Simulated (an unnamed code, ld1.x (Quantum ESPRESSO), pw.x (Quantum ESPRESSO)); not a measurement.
# Equation-of-state test of one TM potential (phosphorus)

P, norm-conserving Troullier–Martins (Kleinman–Bylander form), made with ld1.x (Quantum ESPRESSO) 7.5 (PBE, scalar-relativistic). Core [Ne], reference 3s2 3p2.75 (charge +0.25). Waves: 3s (bound): rc 1.75 bohr; 3p (bound): rc 1.90 bohr; 3d channel at 0.2 Ry: rc 2.05 bohr. Local part: the d channel. Core correction: none.

Atomic tests: cutoffs needed: 18 Ry and 45 Ry (the cutoffs (Ry, on a coarse ladder) from which the occupation-weighted sum of valence levels, in a spherical-Bessel basis at the reference potential, stays within 10 and 1 mRy of its value at 400 Ry); ghost test: no extra level below or beside the all-electron valence levels (s, p, d, f tested) (spherical-Bessel basis up to 400 Ry, 20 bohr box); largest excitation error: +263 meV (all-electron minus pseudo) for 3s1 3p0, out of 7 test configurations.

Crystal test: sc P in pw.x 7.5, no spin, 13³ k-points, Fermi–Dirac smearing 0.01 Ry, cutoffs 55/220 Ry. The reference is all-electron LAPW (unnamed code) with the same functional, mesh and smearing; V0 and B0 come from Birch–Murnaghan fits to the pressures at five volumes. Errors are pseudo minus all-electron; Δ is the rms difference of the E(V) curves that follow from these fits, minima aligned, over ±6 % about the mean V0. Mesh and smearing are coarse, so the numbers serve the comparison and aren't converged zero-temperature values; the lattice is a test structure that the element need not adopt.

| V (Å³/atom) | P all-electron (GPa) | P pseudo (GPa) |
| --- | --- | --- |
| 13.890 | 7.01 | 7.27 |
| 14.255 | 3.42 | 3.64 |
| 14.621 | 0.27 | 0.49 |
| 14.987 | -2.41 | -2.19 |
| 15.352 | -4.62 | -4.39 |

All-electron: a0 = 2.447 Å (V0 = 14.66 Å³/atom), B0 = 113.3 GPa.

Pseudopotential: mean pressure error (GPa): +0.23; a0 (Å): 2.449; a0 error (%): +0.07; B0 error (%): -1.0; Δ (meV/atom): 0.7.

**Question.** At the middle volume, how do free energy and pressure move when the wave cutoff is lowered (ecutrho kept at four times it)?

**Answer.**

```
cutoff (Ry)  shift of F (meV/atom)  shift of P (GPa)
         25                  +88.8             -0.81
         33                  +41.7             -1.39
         44                   +4.6             -0.42
```

Input at the middle volume:

```
&control
  calculation='scf', prefix='x', pseudo_dir='./', outdir='./tmp', tstress=.true., disk_io='none'
/
&system
  ibrav=0, nat=1, ntyp=1, ecutwfc=55, ecutrho=220, nbnd=9,
  occupations='smearing', smearing='fd', degauss=0.01
/
&electrons
  conv_thr=1e-09, mixing_beta=0.4, electron_maxstep=70
/
ATOMIC_SPECIES
P 1.0 P.UPF
CELL_PARAMETERS angstrom
  2.44526365 0.00000000 0.00000000
  0.00000000 2.44526365 0.00000000
  0.00000000 0.00000000 2.44526365
ATOMIC_POSITIONS crystal
P 0.0000 0.0000 0.0000
K_POINTS automatic
13 13 13 0 0 0
```

```bash
pw.x < P.scf.in > P.scf.out
```

Lines of the output:

```
Message from routine setup:
     using ibrav=0 with symmetry is DISCOURAGED, use correct ibrav instead
     lattice parameter (alat)  =       4.6209  a.u.
     unit-cell volume          =      98.6674 (a.u.)^3
     number of electrons       =         5.00
     number of Kohn-Sham states=            9
     kinetic-energy cutoff     =      55.0000  Ry
     charge density cutoff     =     220.0000  Ry
     scf convergence threshold =      1.0E-09
     Exchange-correlation= PBE
     number of k points=    84  Fermi-Dirac smearing, width (Ry)=  0.0100
     iteration #  1     ecut=    55.00 Ry     beta= 0.40
     total energy              =     -13.19175635 Ry
     estimated scf accuracy    <       0.00599308 Ry
     iteration #  2     ecut=    55.00 Ry     beta= 0.40
     total energy              =     -13.19180077 Ry
     estimated scf accuracy    <       0.00204552 Ry
     iteration #  3     ecut=    55.00 Ry     beta= 0.40
     total energy              =     -13.19185418 Ry
     estimated scf accuracy    <       0.00002159 Ry
     iteration #  4     ecut=    55.00 Ry     beta= 0.40
     total energy              =     -13.19185624 Ry
     estimated scf accuracy    <       0.00000008 Ry
     iteration #  5     ecut=    55.00 Ry     beta= 0.40
     total energy              =     -13.19185636 Ry
     estimated scf accuracy    <          9.4E-09 Ry
     iteration #  6     ecut=    55.00 Ry     beta= 0.40
     total energy              =     -13.19185639 Ry
     estimated scf accuracy    <          1.1E-09 Ry
     iteration #  7     ecut=    55.00 Ry     beta= 0.40
     the Fermi energy is    11.0344 ev
!    total energy              =     -13.19185639 Ry
     estimated scf accuracy    <          3.4E-11 Ry
     smearing contrib. (-TS)   =      -0.00129375 Ry
     The total energy is F=E-TS. E is the sum of the following terms:
     one-electron contribution =       5.15345267 Ry
     hartree contribution      =       0.42281286 Ry
     xc contribution           =      -3.41640606 Ry
     ewald contribution        =     -15.35042211 Ry
     convergence has been achieved in   7 iterations
          total   stress  (Ry/bohr**3)                   (kbar)     P=        4.89
     Message from routine punch:
     Nothing written, as per user request (disk_io='none')
```

The run at the middle volume (84 k-points, 7 iterations) took about 3.7 s on one core of a shared host (Intel(R) Xeon(R) 6975P-C, 192 threads, 1512 GiB, load 96).
